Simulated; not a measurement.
A generator proposed this cell of K₆Ga.

```cif
data_structure
_symmetry_space_group_name_H-M 'Pm-3m'
_symmetry_Int_Tables_number 221
_cell_length_a 6.0195
_cell_length_b 6.0195
_cell_length_c 6.0195
_cell_angle_alpha 90.000
_cell_angle_beta 90.000
_cell_angle_gamma 90.000
_cell_volume 218.11
loop_
_atom_site_label
_atom_site_type_symbol
_atom_site_symmetry_multiplicity
_atom_site_Wyckoff_symbol
_atom_site_fract_x
_atom_site_fract_y
_atom_site_fract_z
_atom_site_occupancy
K1 K 6 e 0.00000 0.00000 0.29920 1
Ga1 Ga 1 b 0.50000 0.50000 0.50000 1
```

Level of theory: DFT PBE, scalar-relativistic, plane waves, PAW. Cutoff 420 eV; k points 4×4×4 on the computed 7-atom cell (Γ-centred); Gaussian smearing, width 0.10 eV; no spin polarisation.

Formation energies are uncorrected and refer to the elements' standard structures at the same level.

Q: What does a single point on this coarse mesh give?

A: The pressure is 13.7 GPa (it wants to expand), the largest force is 1.60 eV/Å, and the energy is +2.47 eV/atom against the elements. The shortest distance is 2.42 Å.

Q: How much does it gain on relaxing, and where does it end?

A: Relaxing gains about 1.8 eV/atom (the start's value is from the coarse mesh, so the gain is rough) in 21 ionic steps and ends at +0.65 eV/atom on the finer mesh. The symmetry stays Pm-3m (No. 221). The volume per atom grows by 372.6 %, from 31.2 to 147.3 Å³. The shortest distance goes from 2.42 Å (K–K) to 3.95 Å (K–K). Conventional cell: a = 10.102 Å. K has 1 K at 3.95 Å, 4 K at 4.35 Å, 1 K at 6.15 Å and 4 Ga at 7.41 Å; around Ga lie 24 K at 7.41 Å (long contacts).

The last run used a 4×4×4 mesh for its 7-atom cell and Gaussian smearing of 0.10 eV. The cell is a metal run without spin; a magnetic state may lie lower. The relaxation can't lower the symmetry of the start. A structure relaxed within its symmetry needn't be a true minimum.

Wall time of the runs with 7 atoms in the input, where recorded: PBE single point, 7.4 s; PBE cell relaxation (2 runs), 56 s to 4.1 min each. They ran on one thread of Arm Neoverse V2. Launch command: `dft run input.yaml --threads 1 --pin off --max-ram 2048MiB --backend cpu --events-out ev --progress --plain --runs-dir out`. The times give a sense of scale, and aren't a controlled comparison. The hosts were shared, so the times are rough. The program was a development build.
